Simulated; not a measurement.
**As monolayer under uniaxial strain along a, the zigzag direction, with the width clamped**

Wanted: the shifts of the zone-centre modes of As monolayer with strain.

Method: DFT PBE, scalar-relativistic, plane waves, PAW; PAW set soft_1.

**1. Set-up**

The cell holds 2 atoms: 2 As. Cell: a = 3.610 Å, b = 3.610 Å, c = 26.580 Å, α = 90.0°, β = 90.0°, γ = 120.0°. Vacuum lies along c. The height across the vacuum is the one that the program set for its solve, not the one typed.

**2. Bringing the structure to rest**

The cell and atoms are relaxed, since residual forces and stress would shift the frequencies. The program lengthens the typed cell of 20.0 Å along the normal to 26.6 Å, as its cut-off of the electrostatics needs, and moves no atom.

input.yaml

```yaml
crystal:
  lattice:
    - [3.61, 0.0, 0.0]
    - [-1.805, 3.12635, 0.0]
    - [0.0, 0.0, 20.0]
  atoms:
    - { symbol: As, position: [0.333333, 0.666667, 0.53475] }
    - { symbol: As, position: [0.666667, 0.333333, 0.46525] }
  periodic: [true, true, false]
kpoints:
  mp_grid: { grid: [9, 9, 1] }
hamiltonian:
  xc: pbe
  pseudopotentials: { kind: paw, paw: { folder: soft_1 } }
scf:
  occupations: { method: gaussian, width: 0.02 }
output:
  forces: true
  stress: true
  eigenvalues: true
relax:
  adjacent_minimum: "off"
  f_tol: 0.005
  max_steps: 80
  cell: { stress_2d_tol: 0.02 }
```

The run is started by

```sh
$ dft run input.yaml --threads 4 --pin off --max-ram 16384MiB --backend cpu --events-out ev --progress --plain --runs-dir out
```

Numbers of over 12 decimals in the logs are rounded to 6 here.

Output:

```text
Warning: crystal.periodic: the lattice vector that does not repeat stood 0.000° off the slab's normal, 20.000 Å along it as the deck builds it. The run solves the slab on a vector along the normal, 26.580 Å long, with every atom where it was (on the deck's vector they left 18.61 Å outside them, and the widest stretch free of ions among them is 1.39 Å). A fractional position that the run reports is one of the run's ce [...]
Warning: the atoms were moved onto the symmetric positions of the space group found under crystal.symmetry.tolerance 1.0e-5 (fractional; no operation is sought that the atoms, as they stand in a round, miss by more than twice it, and no atom is moved by as much as it), and the run uses the moved positions. Before a round's move an operation carried an atom to 3.61e-6 Å from where it should land, the largest such dist [...]
crystal.periodic: the lattice vector that does not repeat stood 0.000° off the slab's normal, 20.000 Å along it as the deck builds it. The run solves the slab on a vector along the normal, 26.580 Å long, with every atom where it was (on the deck's vector they left 18.61 Å outside them, and the widest stretch free of ions among them is 1.39 Å). A fractional position that the run reports is one of the run's cell, which [...]
Engine: dft, x86_64-unknown-linux-gnu
Pseudopotentials: kind: paw
Pseudopotential: As, paw, valence charge 15, recommended cutoff 420 eV (normal), soft_1/As.paw
Functional definition: PBE
  parameter kappa = 0.804
  parameter beta = 0.066725
  exchange = pbe_x(kappa = kappa, mu = beta*pi^2/3)
  correlation = pbe_c(beta = beta)
Crystal: 2 atoms, lattice volume = 299.985 Å³
Basis set: ecut = 420 eV, 5801 PW (Γ), exchange–correlation on 50×50×360 points (8 copies of the dense FFT grid, shifted against one another)
Bands: 19, of which v1, the nominal top of the filled ones, is band 15 counted from 1 (14 counted from 0)
Symmetry: 12 space group operations
Space group: P-3m1 (ITA 164), of the structure as read, at distance tolerance 6.7e-5 Å
k-points: 12 of 81
Non-local potential: As, projectors of the file, l = 0: 2, l = 1: 2, l = 2: 3, l = 3: 1
PAW form: soft (Blöchl's): semilocal exchange-correlation on the pseudo side does not see the compensation charge
PAW one-centre angular grid: As, 590 points (default); XC on 64 Gauss nodes
Initial density: superposition of atomic densities (neutral atoms: chi_scale 0, normalization atom)
Initial wavefunctions: pseudopotential atomic-orbital guess
Functional: x = pbe(κ = 0.804, μ = 0.219515), c = pbe(β = 0.066725)
iter 1 solved again at ethr=9.59e-4 eV; its pass at ethr=3.10e-3 eV (dr2=2.88e-1 eV) is discarded
SCF iter   1: F=—  HF=-9712.324944 eV  |F-HF|=—  |Δ(HF+E_count)|=         —  Δρ=1.09e-2  dr2=2.88e-1  ethr=9.59e-4  ⟨swp⟩=1.8  Hψ=1896  notcnv=0
preconditioner: auto → none  [insulator: Δε(μ)=1.752 eV  Ē_g=9.568 eV  σ=0.020 eV  W_gap=1.00  n_scr=14 (ndim 8)  ℏωp=6.8 eV  f_vac=0.787  D(μ)=0.00/eV (n_scr^D=0)  ε∞_Penn≈1.5]
SCF iter   2: F=—  HF=-9712.283848 eV  |F-HF|=—  |Δ(HF+E_count)|=   4.11e-2  Δρ=5.14e-3  dr2=5.07e-2  ethr=9.59e-4  ⟨swp⟩=3.1  Hψ=353  notcnv=0
SCF iter   3: F=—  HF=-9712.280627 eV  |F-HF|=—  |Δ(HF+E_count)|=   3.22e-3  Δρ=8.42e-4  dr2=2.48e-3  ethr=1.69e-4  ⟨swp⟩=4.0  Hψ=504  notcnv=0
SCF iter   4: F=—  HF=-9712.279801 eV  |F-HF|=—  |Δ(HF+E_count)|=   8.27e-4  Δρ=2.72e-4  dr2=6.70e-5  ethr=8.26e-6  ⟨swp⟩=3.6  Hψ=543  notcnv=0
SCF iter   5: F=—  HF=-9712.279830 eV  |F-HF|=—  |Δ(HF+E_count)|=   2.88e-5  Δρ=4.10e-5  dr2=1.64e-6  ethr=2.23e-7  ⟨swp⟩=2.9  Hψ=310  notcnv=0
SCF iter   6: F=—  HF=-9712.279830 eV  |F-HF|=—  |Δ(HF+E_count)|=   4.83e-7  Δρ=5.07e-6  dr2=1.64e-7  ethr=3.33e-10  ⟨swp⟩=11.5  Hψ=1419  notcnv=0
iter 7 did not close the SCF: its close was put off until two iterations running show no level that it waits for move by more than its bar (scf_convergence_deferred on its scf_iter line)
SCF iter   7: F=-9712.279830 eV  HF=-9712.279830 eV  |F-HF|=1.89e-9  |Δ(HF+E_count)|=   8.54e-8  Δρ=8.18e-7  dr2=2.54e-9  ethr=3.33e-10  ⟨swp⟩=5.9  Hψ=998  notcnv=0
SCF iter   8: F=-9712.279830 eV  HF=-9712.279830 eV  |F-HF|=1.75e-10  |Δ(HF+E_count)|=  2.58e-10  Δρ=1.72e-7  dr2=5.63e-11  ethr=8.46e-12  ⟨swp⟩=1.8  Hψ=761  notcnv=0
SCF 1 converged in 8 iterations: F = -9712.279830 eV  dr2 = 5.63e-11
  greatest PAW one-centre occupation: 0.999 electrons in one spin orbital (limit 2), on the As atom at site 1 (counted from 0), in its partial waves of l = 2
relax step   1: F+E_penalty+E_count = -9712.27983006 eV  Δ(F+E_penalty+E_count) = +0.000e0 eV  max|allowed force component| = 3.799e-3 eV/Å  Δτ_max = 0.0000 Å  P = -0.067 N/m  Ω = 299.985 Å³  fix = [c, alpha, beta]  reactions: c -0.000 N/m  (8 SCF iters, dr2 threshold 1.00e-7 eV, accepted)
Crystal: 2 atoms, lattice volume = 299.517 Å³
Initial density: handed on by an earlier stage of this run
Initial wavefunctions: those handed on with the density
iter 1 solved again at ethr=1.84e-8 eV; its pass at ethr=3.10e-3 eV (dr2=5.52e-6 eV) is discarded
SCF iter   1: F=—  HF=-9712.279883 eV  |F-HF|=—  |Δ(HF+E_count)|=         —  Δρ=2.99e-5  dr2=5.54e-6  ethr=1.84e-8  ⟨swp⟩=3.8  Hψ=1537  notcnv=0
preconditioner: auto → none  [insulator: Δε(μ)=1.635 eV  Ē_g=9.428 eV  σ=0.020 eV  W_gap=1.00  n_scr=14 (ndim 8)  ℏωp=6.8 eV  f_vac=0.794  D(μ)=0.00/eV (n_scr^D=0)  ε∞_Penn≈1.5]
SCF iter   2: F=—  HF=-9712.279883 eV  |F-HF|=—  |Δ(HF+E_count)|=   2.39e-7  Δρ=1.25e-5  dr2=2.12e-7  ethr=1.84e-8  ⟨swp⟩=2.9  Hψ=373  notcnv=0
SCF iter   3: F=—  HF=-9712.279883 eV  |F-HF|=—  |Δ(HF+E_count)|=   3.60e-8  Δρ=5.96e-6  dr2=4.56e-8  ethr=2.85e-11  ⟨swp⟩=9.6  Hψ=1341  notcnv=0
SCF iter   4: F=—  HF=-9712.279883 eV  |F-HF|=—  |Δ(HF+E_count)|=   2.33e-8  Δρ=2.55e-6  dr2=9.28e-9  ethr=1.52e-10  ⟨swp⟩=2.4  Hψ=411  notcnv=0
SCF iter   5: F=-9712.279883 eV  HF=-9712.279883 eV  |F-HF|=1.29e-10  |Δ(HF+E_count)|=   1.23e-9  Δρ=5.37e-7  dr2=4.23e-10  ethr=2.85e-11  ⟨swp⟩=4.9  Hψ=847  notcnv=0
SCF 2 converged in 5 iterations: F = -9712.279883 eV  dr2 = 4.23e-10
relax step   2: F+E_penalty+E_count = -9712.27988296 eV  Δ(F+E_penalty+E_count) = -5.290e-5 eV  max|allowed force component| = 9.657e-3 eV/Å  Δτ_max = 0.0006 Å  P = -0.023 N/m  Ω = 299.517 Å³  energy of the carried Pulay correction = +1.192e-5 eV  fix = [c, alpha, beta]  reactions: c -0.000 N/m  (5 SCF iters, dr2 threshold 8.56e-9 eV, accepted)
Crystal: 2 atoms, lattice volume = 299.111 Å³
Basis set: ecut = 420 eV, 5789 PW (Γ), exchange–correlation on 50×50×360 points (8 copies of the dense FFT grid, shifted against one another)
iter 1 solved again at ethr=1.33e-7 eV; its pass at ethr=3.10e-3 eV (dr2=4.00e-5 eV) is discarded
SCF iter   1: F=—  HF=-9712.279751 eV  |F-HF|=—  |Δ(HF+E_count)|=         —  Δρ=1.03e-4  dr2=3.54e-5  ethr=1.33e-7  ⟨swp⟩=3.0  Hψ=1478  notcnv=0
preconditioner: auto → none  [insulator: Δε(μ)=1.650 eV  Ē_g=9.447 eV  σ=0.020 eV  W_gap=1.00  n_scr=14 (ndim 8)  ℏωp=6.8 eV  f_vac=0.794  D(μ)=0.00/eV (n_scr^D=0)  ε∞_Penn≈1.5]
SCF iter   2: F=—  HF=-9712.279745 eV  |F-HF|=—  |Δ(HF+E_count)|=   5.86e-6  Δρ=4.56e-5  dr2=3.06e-6  ethr=1.18e-7  ⟨swp⟩=3.5  Hψ=433  notcnv=0
SCF iter   3: F=—  HF=-9712.279748 eV  |F-HF|=—  |Δ(HF+E_count)|=   2.43e-6  Δρ=1.51e-5  dr2=2.83e-7  ethr=1.02e-8  ⟨swp⟩=2.2  Hψ=276  notcnv=0
SCF iter   4: F=—  HF=-9712.279748 eV  |F-HF|=—  |Δ(HF+E_count)|=   1.17e-7  Δρ=2.70e-6  dr2=1.35e-8  ethr=9.45e-10  ⟨swp⟩=3.2  Hψ=341  notcnv=0
SCF iter   5: F=-9712.279748 eV  HF=-9712.279748 eV  |F-HF|=5.38e-10  |Δ(HF+E_count)|=   1.17e-9  Δρ=5.53e-7  dr2=4.98e-10  ethr=1.94e-11  ⟨swp⟩=8.7  Hψ=1255  notcnv=0
SCF 3 converged in 5 iterations: F = -9712.279748 eV  dr2 = 4.98e-10
relax step   3: F+E_penalty+E_count = -9712.27974773 eV  Δ(F+E_penalty+E_count) = +1.352e-4 eV  max|allowed force component| = 6.060e-2 eV/Å  Δτ_max = 0.0024 Å  P = +0.068 N/m  Ω = 299.111 Å³  energy of the carried Pulay correction = +2.230e-5 eV  fix = [c, alpha, beta]  (5 SCF iters, dr2 threshold 5.83e-9 eV, rejected (line search))
[...]
relax step   4: F+E_penalty+E_count = -9712.27989365 eV  Δ(F+E_penalty+E_count) = -1.070e-5 eV  max|allowed force component| = 6.323e-5 eV/Å  Δτ_max = 0.0003 Å  P = -0.000 N/m  Ω = 299.361 Å³  energy of the carried Pulay correction = +1.592e-5 eV  fix = [c, alpha, beta]  reactions: c -0.000 N/m  (7 SCF iters, accepted)
Initial wavefunctions: pseudopotential atomic-orbital guess (no wavefunctions were taken with the density)
iter 1 solved again at ethr=1.54e-7 eV; its pass at ethr=3.10e-3 eV (dr2=4.62e-5 eV) is discarded
SCF iter   1: F=—  HF=-9712.279871 eV  |F-HF|=—  |Δ(HF+E_count)|=         —  Δρ=1.23e-6  dr2=2.00e-9  ethr=1.54e-7  ⟨swp⟩=5.4  Hψ=2402  notcnv=0
eigensolver tolerance schedule: the retry pair's looser diagonalisation over-reported the residual by 23053.22 of it (diagonalisation noise at an unbounded share of the residual, at the tolerance the schedule requests for it); recorded, not acted on — ethr = c·dr2/N_el stays at c = 1.0e-1
preconditioner: auto → none  [insulator: Δε(μ)=1.635 eV  Ē_g=9.431 eV  σ=0.020 eV  W_gap=1.00  n_scr=14 (ndim 8)  ℏωp=6.8 eV  f_vac=0.794  D(μ)=0.00/eV (n_scr^D=0)  ε∞_Penn≈1.5]
SCF iter   2: F=—  HF=-9712.279878 eV  |F-HF|=—  |Δ(HF+E_count)|=   6.04e-6  Δρ=5.19e-7  dr2=1.14e-9  ethr=6.67e-12  ⟨swp⟩=5.2  Hψ=674  notcnv=0
SCF iter   3: F=—  HF=-9712.279878 eV  |F-HF|=—  |Δ(HF+E_count)|=  1.80e-10  Δρ=2.75e-7  dr2=1.04e-10  ethr=3.80e-12  ⟨swp⟩=2.0  Hψ=274  notcnv=0
SCF iter   4: F=—  HF=-9712.279878 eV  |F-HF|=—  |Δ(HF+E_count)|=  1.40e-10  Δρ=8.29e-8  dr2=1.43e-11  ethr=1.00e-12  ⟨swp⟩=3.6  Hψ=468  notcnv=0
SCF iter   5: F=—  HF=-9712.279878 eV  |F-HF|=—  |Δ(HF+E_count)|=  1.09e-11  Δρ=3.10e-8  dr2=3.97e-12  ethr=1.00e-12  ⟨swp⟩=1.2  Hψ=231  notcnv=0
SCF iter   6: F=-9712.279878 eV  HF=-9712.279878 eV  |F-HF|=4.55e-11  |Δ(HF+E_count)|=    0.00e0  Δρ=6.94e-9  dr2=1.27e-13  ethr=1.00e-12  ⟨swp⟩=9.8  Hψ=1345  notcnv=0
SCF 5 converged in 6 iterations: F = -9712.279878 eV  dr2 = 1.27e-13
relax step   5: F+E_penalty+E_count = -9712.27987750 eV  Δ(F+E_penalty+E_count) = +1.615e-5 eV  max|allowed force component| = 4.829e-5 eV/Å  Δτ_max = 0.0000 Å  P = -0.000 N/m  Ω = 299.361 Å³  fix = [c, alpha, beta]  reactions: c -0.000 N/m  stress off target by 2.46e-4 N/m on what of the cell is left free  SCF on the basis re-selected at this cell (its energy is not comparable with the rows above)  (6 SCF iters)
basis re-selected at this cell: Δ(F+E_penalty+E_count) = +1.615e-5 eV, ΔP = -0.000 N/m vs the last step (what re-selecting the basis moved, of the pressure what is left beyond the Pulay correction that the steps carried, after the strain that the cell walked since its last selection, with what the two solves' SCF thresholds leave and, on support functions, any second-order correction that the steps lacked; it is no m [...]
SCF converged after 6 iterations
Free energy (F): -9712.279878 eV
Harris-Foulkes:  -9712.279878 eV  (|F-HF|=4.55e-11)
Internal energy: -9712.279878 eV  (E = F + TS)
E sigma→0 (E₀):  -9712.279878 eV
Fermi energy:    -4.550941 eV
--- Per-component energies (eV) ---
  E_band       = -914.413950
  E_kinetic    = 192.144134
  E_local      = -45107.437426  (includes V_loc(G=0)·N_el)
  E_nonlocal   = -785.986604
  E_hartree    = 22578.472486
  E_xc         = -139.488429
  E_vxc        = -145.560885  (∫ρ·V_xc dr)
  E_paw        = -4026.744403  (= ΣΔE_a)
  E_vpaw       = -224.518155  (= ΣTr[D̂ρ^β])
  E_aug_tail   = -0.000014  (compensation charges beyond the density's cutoff)
  E_ewald      = 17576.760378
  E_smearing   = -0.000000  (= −TS)
  E_closure    = -0.000000  (closes the sum)
  Σ components = -9712.279878   (vs F -9712.279878, Δ=0.00e0)
--- Forces (eV/Å), atoms counted from 1 ---
  atom   1  As    -0.00000000     0.00000000    -0.00004829
  atom   2  As     0.00000000    -0.00000000     0.00004829
  max |Σ_I F_I| component: 2.89e-19 eV/Å
--- 2D stress c σ (N/m, compression-positive) ---
       -0.000246      -0.000000      -0.000000
       -0.000000      -0.000246       0.000000
       -0.000000       0.000000      -0.000000
  P = ½ c Tr σ = -0.0002 N/m
--- Band table (eV; the first three rows and the last of 12) ---
  k-point 0: bands = [... 11 lower, -12.5337, -5.9029, -5.3684, -5.3684, -3.4132, -1.8660, -1.8660, -0.5145]
  k-point 1: bands = [... 11 lower, -12.5179, -6.7002, -5.8293, -5.7107, -2.7664, -1.8207, -1.5226, -0.2850]
  k-point 2: bands = [... 11 lower, -12.6286, -8.2849, -6.3569, -5.7479, -3.4834, -1.0187 (-1.0187°), -1.0175, 0.1683]
  k-point 11: bands = [... 11 lower, -15.2908, -9.7081, -7.3426, -7.3426, -3.3397, -0.7827, -0.7827, 2.7362]
  ° read free of the cell's end (the report's vacuum.weakly_bound_levels)
--- Relaxed structure (4 steps of the walk, 3 accepted, 1 SCFs on fresh bases) ---
  F+E_penalty+E_count = -9712.27987750 eV   max|allowed force component| = 4.829e-5 eV/Å   (the final SCF, on the basis selected at the relaxed cell)
  cell:  # Å, volume = 299.3605 Å³
    - [3.606239, 0.0, 0]
    - [-1.803119, 3.123094, 0]
    - [0, 0, 26.58]
  atoms:
    - { symbol: As, position: [0.333333, 0.666667, 0.402383] }
    - { symbol: As, position: [0.666667, 0.333333, 0.350062] }
```

Wall time 4.9 s (4 threads of Intel Xeon Platinum 8488C (Sapphire Rapids), shared host); peak memory 0.64 GiB.

Step by step:

```csv
step,energy less that of the first step (eV),largest force component (eV/Å),volume (Å³)
1,0.0000,0.0038,299.99
2,-0.0001,0.0097,299.52
3,0.0001,0.0606,299.11
4,-0.0001,0.0001,299.36
5*,0.0000,0.0000,299.36
```

Relaxation steps marked * repeat the geometry before them on a plane-wave basis chosen anew for their cell, so energy and pressure can jump there. Relaxation step 3 was tried and not accepted.

Forces are held to the 12 operations that the run works with; a distortion that breaks them can't arise in this run.

```csv
cell as run,before,after,change
a (Å),3.610,3.606,-0.1 %
b (Å),3.610,3.606,-0.1 %
```

The relaxed structure:

```cif
data_structure
_symmetry_space_group_name_H-M 'P 1'
_symmetry_Int_Tables_number 1
_cell_length_a 3.6062
_cell_length_b 3.6062
_cell_length_c 26.5800
_cell_angle_alpha 90.000
_cell_angle_beta 90.000
_cell_angle_gamma 120.000
_cell_volume 299.36
loop_
_atom_site_label
_atom_site_type_symbol
_atom_site_fract_x
_atom_site_fract_y
_atom_site_fract_z
_atom_site_occupancy
As1 As 0.33333 0.66667 0.40238 1
As2 As 0.66667 0.33333 0.35006 1
```

Numbers from this step:

| Item | Value |
| --- | --- |
| gap on the k-mesh | 1.635 eV |
| area per atom | 5.631 Å² |

**3. Tight relaxation**

Phonons need small forces and stress, so the relaxation is finished with tight tolerances on 9×9×1 k points.

input.yaml, the sections that differ from step 2:

```yaml
crystal:
  lattice:
    - [3.60623874, 0.0, 0.0]
    - [-1.80311937, 3.1230943609, 0.0]
    - [0.0, 0.0, 26.58]
  atoms:
    - { symbol: As, position: [0.3333333333, 0.6666666667, 0.402383496] }
    - { symbol: As, position: [0.6666666667, 0.3333333333, 0.3500619517] }
  periodic: [true, true, false]
scf:
  occupations: { method: fixed }
relax:
  adjacent_minimum: "off"
  f_tol: 0.001
  max_steps: 60
  cell: { stress_2d_tol: 0.002 }
# kpoints, hamiltonian, output: as in step 2
```

Output:

```text
[...]
Crystal: 2 atoms, lattice volume = 299.361 Å³
Basis set: ecut = 420 eV, 5801 PW (Γ), exchange–correlation on 50×50×360 points (8 copies of the dense FFT grid, shifted against one another)
Bands: 19, of which v1, the nominal top of the filled ones, is band 15 counted from 1 (14 counted from 0)
Symmetry: 12 space group operations
[...]
k-points: 12 of 81
[...]
° read free of the cell's end (the report's vacuum.weakly_bound_levels)
--- Relaxed structure (1 steps of the walk, 1 accepted, 1 SCFs on fresh bases) ---
[...]
cell:  # Å, volume = 299.3605 Å³
    - [3.606239, 0.0, 0.0]
    - [-1.803119, 3.123094, 0.0]
    - [0.0, 0.0, 26.58]
  atoms:
    - { symbol: As, position: [0.333333, 0.666667, 0.402383496] }
    - { symbol: As, position: [0.666667, 0.333333, 0.3500619517] }
[key lines of the parts left out:]
SCF converged after 6 iterations
Free energy (F): -9712.279878 eV
Fermi energy:    -5.368400 eV
P = ½ c Tr σ = -0.0002 N/m
```

Wall time 2.1 s (4 threads); peak memory 0.63 GiB.

Little changed from the start: no atom moved by 0.005 Å and no cell edge by 0.1 %.

The largest force component left is 0.048 meV/Å, within the tolerances set.

**4. Zone-centre response at rest**

The force constants come from the linear response of the density to a displacement.

The modes at rest are the reference of the series.

input.yaml, as its differences from that of step 3:

```diff
@@ -17,9 +17,4 @@
 output:
-  forces: true
-  stress: true
   eigenvalues: true
-relax:
-  adjacent_minimum: "off"
-  f_tol: 0.001
-  max_steps: 60
-  cell: { stress_2d_tol: 0.002 }
+phonons:
+  method: dfpt
```

Output:

```text
Warning: crystal.symmetry: narrowed to the stabiliser of the run's FFT grids — unitary ops 12 → 6. A phonons.method: dfpt run fills in the rows of the dynamical matrix that it does not solve by its symmetry operations, which is exact only for operations that map its FFT grids onto themselves: filled in by any other, the frequencies could depend on the order in which like atoms are typed, or, by more than the grids' own error, on where the crystal sits among the grids' points. Excluded: 6 operations. The run can therefore solve more perturbations, solve them on more k-points, or both, and cost more. [rest of the remark cut]
[...]
Crystal: 2 atoms, lattice volume = 299.361 Å³
Basis set: ecut = 420 eV, 5801 PW (Γ), exchange–correlation on 50×50×360 points (8 copies of the dense FFT grid, shifted against one another)
Bands: 19, of which v1, the nominal top of the filled ones, is band 15 counted from 1 (14 counted from 0)
Symmetry: 12 space group operations
k-points: 25 of 81 (irreducible under 2 space group operations, time reversal used)
[...]
SCF iter   8: F=-9712.279878 eV  HF=-9712.279878 eV  |F-HF|=9.09e-11  |Δ(HF+E_count)|=  2.93e-10  Δρ=1.82e-7  dr2=7.41e-11  ethr=1.00e-12  ⟨swp⟩=17.1  Hψ=5105  notcnv=0
SCF 1 converged in 8 iterations: F = -9712.279878 eV  dr2 = 7.41e-11
[...]
DFPT response loops at Γ: preconditioner auto → none (the input reference at scf.mixing.eps_inf says where Resta's filter doesn't serve); β = 0.50; Broyden in place of MSR1
SCF converged after 8 iterations
Free energy (F): -9712.279878 eV
[...]
Internal energy: -9712.279878 eV  (E = F + TS)
E sigma→0 (E₀):  -9712.279878 eV
Fermi energy:    -5.368401 eV
[...]
--- Band table (eV; the first three rows and the last of 25) ---
  k-point 0: bands = [... 11 lower, -12.5337, -5.9029, -5.3684, -5.3684, -3.4132, -1.8660, -1.8660, -0.5145]
  k-point 1: bands = [... 11 lower, -12.5179, -6.7002, -5.8293, -5.7107, -2.7664, -1.8207, -1.5226, -0.2850]
  k-point 2: bands = [... 11 lower, -12.6286, -8.2849, -6.3569, -5.7479, -3.4834, -1.0187 (-1.0187°), -1.0175, 0.1683]
  k-point 24: bands = [... 11 lower, -13.6200, -8.6469, -8.5173, -6.1330, -2.3657, -2.1921, -0.5353, 1.6126]
  ° read free of the cell's end (the report's vacuum.weakly_bound_levels)
--- Phonons (Γ-DFPT): 4 representative perturbations + reference, on 25 of 81 k-points (Σ response iterations 18) ---
  ASR residual: 8.556e-5 → 0.000e0 eV/Å²; symmetrization residual: 1.113e-5 eV/Å²
  The last average, over the group as it would stand without the narrowing to the FFT grids, took up to 5.329e-15 eV/Å² of the zone centre's force constants
  ASR residual per site (eV/Å²): 8.28e-5 8.56e-5
  Γ frequencies (cm⁻¹): 0.00 0.00 0.00 235.66 235.66 302.68
  non-analytic LO–TO correction: not included (Born effective charges unavailable; polar crystals: no LO–TO splitting at Γ)
```

Elapsed: 15 s, on 4 threads; peak memory 0.99 GiB.

Numbers from this step:

```yaml
sum_rule_residual_before_enforcement: 8.56e-5 eV/Å²
point_group: -3m
highest_optical_mode_at_the_zone_centre_no_lo_to_term: 302.7 cm⁻¹
lowest_optical_zone_centre_mode: 235.7 cm⁻¹
```

Patterns of degenerate modes are one choice out of their space. Modes at Γ:

```csv
mode,frequency (cm⁻¹),symmetry
1,0.0,acoustic
2,0.0,acoustic
3,0.0,acoustic
4,235.7,Eg
5,235.7,Eg
6,302.7,A1g
```

Displacements in mode 5 (235.7 cm⁻¹), the largest set to 1:
```
As1  0.21  1.00  0.00
As2 -0.21 -1.00  0.00
```

Displacements in mode 6 (302.7 cm⁻¹), the largest set to 1:
```
As1  0.00  0.00 -1.00
As2  0.00  0.00  1.00
```

Before it was imposed, the acoustic sum rule was missed by 8.6e-5 eV/Å². Small misses are needed for a sound result but don't prove that mesh and cutoff are converged. The lowest optical mode is real, 236 cm⁻¹.

[end of part 1 of 2]

[Logs are printed without paths, hosts, clocks, repeated set-up lines and the standing remarks that a program may print on its own settings, such as how far it seeks lower states.]

[Hosts, paths, dates, database ids (printed as entryN), source tags and the programs' standing remarks are cut or masked in the printed files.]
